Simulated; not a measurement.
The cell is YLuAs2 as one 4-atom ordering (P4/mmm) on the rocksalt lattice; cell and atoms were relaxed with r2SCAN. Space group P4/mmm (No. 123), tetragonal; conventional cell a = 4.069 Å, c = 5.749 Å, 23.80 Å³ an atom. Y has 6 As at 2.87–2.88 Å; As has 2 Y at 2.87 Å and 4 Lu at 2.88 Å; Lu has 6 As at 2.87–2.88 Å; As has 2 Lu at 2.87 Å and 4 Y at 2.88 Å.

```cif
data_structure
_symmetry_space_group_name_H-M 'P4/mmm'
_symmetry_Int_Tables_number 123
_cell_length_a 4.0693
_cell_length_b 4.0693
_cell_length_c 5.7491
_cell_angle_alpha 90.000
_cell_angle_beta 90.000
_cell_angle_gamma 90.000
_cell_volume 95.20
loop_
_atom_site_label
_atom_site_type_symbol
_atom_site_symmetry_multiplicity
_atom_site_Wyckoff_symbol
_atom_site_fract_x
_atom_site_fract_y
_atom_site_fract_z
_atom_site_occupancy
Y1 Y 1 a 0.00000 0.00000 0.00000 1
As1 As 1 b 0.00000 0.00000 0.50000 1
Lu1 Lu 1 d 0.50000 0.50000 0.50000 1
As2 As 1 c 0.50000 0.50000 0.00000 1
```

The questions ask for values computed with an electronic-structure code on this geometry. Simulation only: non-magnetic, and no claim that this is the phase found in nature.

Given (6×6×4 mesh): PBE gives no gap: the lowest nominally empty band dips 0.98 eV below the top of the last filled one (its bottom at M, the top at Γ), so the cell is a metal or semimetal at this level.

**Question.** How does the gap change from PBE to PBE+SOC (6×6×4)?

**Answer.** PBE+SOC gives no gap: the lowest nominally empty band dips 1.13 eV below the top of the last filled one (its bottom at M, the top at Γ), so the cell is a metal or semimetal at this level.

**Question.** Estimate the gap with r2SCAN on 6×6×4.

**Answer.** With r2SCAN the bands overlap by 0.67 eV (counted from 1, band 33 peaks at Γ and band 34 bottoms out at M): no gap.

**Question.** What do these levels agree on?

**Answer.** No level opens a gap, but no hybrid is among them, and semilocal functionals can close a real gap.

Only the levels marked +SOC include spin-orbit coupling.

Run times: 5 timed runs behind this (inputs of 4 atoms) took 8.1 to 46 s of wall time each (median 31 s), on 2 threads of Arm Neoverse V1. For example: PBE band structure, 8.1 s; r2SCAN single point, 13 s; PBE relaxation, 31 s; r2SCAN relaxation, 36 s. Launch command: `dft run input.yaml --threads 2 --pin off --max-ram 2211MiB --backend cpu --events-out ev --progress --plain --runs-dir out`. Each time covers all that its run computed. The hosts were shared, and the program was a development build.
